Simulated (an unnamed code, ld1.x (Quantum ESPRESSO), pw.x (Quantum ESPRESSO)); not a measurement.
# scandium: does the RRKJ potential hold in the solid?

- Element: scandium
- Generator: ld1.x (Quantum ESPRESSO) 7.5
- Type: norm-conserving RRKJ (Kleinman–Bylander form)
- Functional: PBEsol
- Relativity: scalar-relativistic
- Frozen core: [Ar]
- Valence charge: 3
- Reference configuration: 3d1 4s2 4p0
- Partial waves: 4p (bound, empty): rc 4.05 bohr; 3d (bound): rc 2.25 bohr; 4f channel at 0.05 Ry: rc 3.25 bohr; 4s (bound): rc 2.85 bohr
- Local potential: the s channel
- Core correction: a·sin(br)/r model core, default radius (core density twice the valence density)
- rho0: 0.005

Crystal test: bcc Sc in pw.x 7.5, no spin, 13³ k-points, Fermi–Dirac smearing 0.01 Ry, cutoffs 50/200 Ry. The reference is all-electron LAPW (unnamed code) with the same functional, mesh and smearing; V0 and B0 come from Birch–Murnaghan fits to the pressures at five volumes. Errors are pseudo minus all-electron; Δ is the rms difference of the E(V) curves that follow from these fits, minima aligned, over ±6 % about the mean V0. Mesh and smearing are coarse, so the numbers serve the comparison and aren't converged zero-temperature values; the lattice is a test structure that the element need not adopt.

```
V (Å³/atom)  P all-electron (GPa)  P pseudo (GPa)
     22.786                  3.09            5.04
     23.385                  1.49            3.24
     23.985                  0.05            1.62
     24.585                 -1.25            0.17
     25.184                 -2.42           -1.14
```

All-electron: a0 = 3.635 Å (V0 = 24.01 Å³/atom), B0 = 54.6 GPa.

Pseudopotential: mean pressure error (GPa): +1.60; a0 (Å): 3.667; a0 error (%): +0.90; B0 error (%): +2.4; Δ (meV/atom): 8.0. The largest radius (4.05 bohr) exceeds half the bond length (2.97 bohr), so the spheres overlap, which is one possible source of error among others. This is a poor potential for the solid.

At the middle volume, how do free energy and pressure move when the wave cutoff is lowered (ecutrho kept at four times it)?

```tsv
cutoff (Ry)	shift of F (meV/atom)	shift of P (GPa)
22	+1026.5	-24.96
30	+50.0	-3.07
40	+2.3	+0.03
```

The run at the middle volume (84 k-points, 7 iterations) took about 8.3 s on one core of a shared host (Neoverse-V1, 32 threads, 247 GiB, load 29).
